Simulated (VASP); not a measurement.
Runs of VASP 6.6.1 on CeS. Symmetry: Fm-3m, No. 225, cubic system. Conventional cell: a = 5.766 Å, b = 5.766 Å, c = 5.766 Å, α = 90.00°, β = 90.00°, γ = 90.00°. Around Ce (site symmetry m-3m) lie 6 S at 2.88 Å. Around S (site symmetry m-3m) lie 6 Ce at 2.88 Å. The cell comes from a database or a generator and needn't be the stable form of this composition.

```tsv
spin	U	fixed moment (μB)	gap on the mesh (eV)	pressure (GPa)	moment (μB)
collinear, ferromagnetic start	Ce f U = 3 eV	0	-	(a)	0.00
collinear, ferromagnetic start	Ce f U = 3 eV	-	none	-6.4	1.07
collinear, random start	Ce f U = 3 eV	-	none	-6.4	1.07
off	Ce f U = 6 eV	-	none	-9.9	-
collinear, ferromagnetic start	Ce f U = 6 eV	1	-	-6.3	1.00
collinear, zero start	Ce f U = 6 eV	-	none	-10.0	0.00
```

Alike in all rows: task single point; level LDA+U; potentials or basis VASP PAW LDA potentials, release 64 (Ce, S); cell as given; k mesh 6 × 6 × 6; cutoff (eV) 520; smearing gaussian 0.05 eV.

Question: Fill in the values left out.

Answer: (a) -9.2.

Caveats: the magnetic or orbital state may not be the lowest (some runs); spin-orbit coupling is left out, which moves the levels of the heavy elements (some runs); the total moment is fixed, so each spin has its own Fermi level (some runs); U without spin polarisation on a metal has little footing (some runs).

A k mesh can miss the band edges, and the runs leave out spin-orbit coupling on Ce.

A gap of «none» marks a metal or a gap under the smearing width.

Timing: 6 timed runs behind this (LDA+U single point; inputs of 2 atoms) took 12 to 50 s of wall time each (median 36 s), on one MPI rank of AMD EPYC 9R14 (Zen 4). Launch command: `mpirun -np 1 vasp_std > vasp.out`. The hosts were shared with other jobs.
